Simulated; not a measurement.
The cell of CdO is invented: 4-connected net, two elements spread over the vertices (P1, No. 1). Lengths were set from tabulated atomic sizes, so they are only a guess.

```cif
data_structure
_symmetry_space_group_name_H-M 'P 1'
_symmetry_Int_Tables_number 1
_cell_length_a 3.3728
_cell_length_b 3.6414
_cell_length_c 4.2969
_cell_angle_alpha 110.140
_cell_angle_beta 90.203
_cell_angle_gamma 96.966
_cell_volume 49.12
loop_
_atom_site_label
_atom_site_type_symbol
_atom_site_fract_x
_atom_site_fract_y
_atom_site_fract_z
_atom_site_occupancy
Cd1 Cd 0.94644 0.30740 0.78864 1
Cd2 Cd 0.83631 0.89046 0.35415 1
O1 O 0.68798 0.78376 0.75540 1
O2 O 0.31492 0.72662 0.04587 1
```

Computed with DFT PBE, scalar-relativistic, plane waves, PAW. Cutoff 420 eV, Gaussian smearing, Γ-centred meshes. Cell and atoms relax first on a coarse mesh and then on a finer one. In between, the cell is made exact in the group found at 0.06 Å. In metals the finer mesh still leaves noise of several meV/atom or more. The steps can't lower the symmetry of their start. No spin polarisation in the relaxation; trial moments died out in a coarse test.

A guess keeps its type if space group and coordination stay and the shape of the cell changes little (axis ratios within about 15 %, angles within 6°); the volume may change.

Question: Will the relaxed cell still be of the starting type?

Answer: It doesn't keep its type. The symmetry goes from P1 (No. 1) to Fm-3m (No. 225), and the primitive cell from 4 to 2 atoms. The end has the rock salt type. The volume per atom grows by 10.3 %, from 12.3 to 13.5 Å³. The shortest distance goes from 1.82 Å (O–O) to 2.38 Å (Cd–O). Counting neighbours within 15 % of an atom's shortest distance, the start has Cd 4, O 2/4 and the end Cd 6, O 6. In detail, at the end around Cd lie 6 O at 2.38 Å; O is surrounded by 6 Cd at 2.38 Å.

```xyz
2
Lattice="0.0000 2.3839 2.3839 2.3839 0.0000 2.3839 2.3839 2.3839 0.0000" Properties=species:S:1:pos:R:3 pbc="T T T"
Cd    0.0000    0.0000    0.0000
O     2.3839    2.3839    2.3839
```

Formation energies are uncorrected and refer to the elements' standard structures at the same level (O₂ as a molecule).

Question: At what energy does it end?

Answer: −1.01 eV/atom. It lies below the elements, which doesn't yet make it stable against other compounds or structures.

The last run used a 20×20×20 mesh for its 2-atom cell and Gaussian smearing of 0.10 eV. A later test with randomly moved atoms came back to the same energy, though modes that don't fit the test's cell weren't probed.

In counts of neighbours, a slash parts the counts of unlike sites.

Wall times with 2 to 4 atoms in the input, where recorded: PBE single point (3 runs), 1.7 to 25 s each; PBE cell relaxation (2 runs), 8.8 s to 2.6 min each. They ran on one thread of Intel Xeon 6975P-C (Granite Rapids). Launch command: `dft run input.yaml --threads 1 --pin off --max-ram 2560MiB --backend cpu --events-out ev --progress --plain --runs-dir out`. Each time covers all that its run computed. The hosts were shared, so the times are rough. The program was a development build.
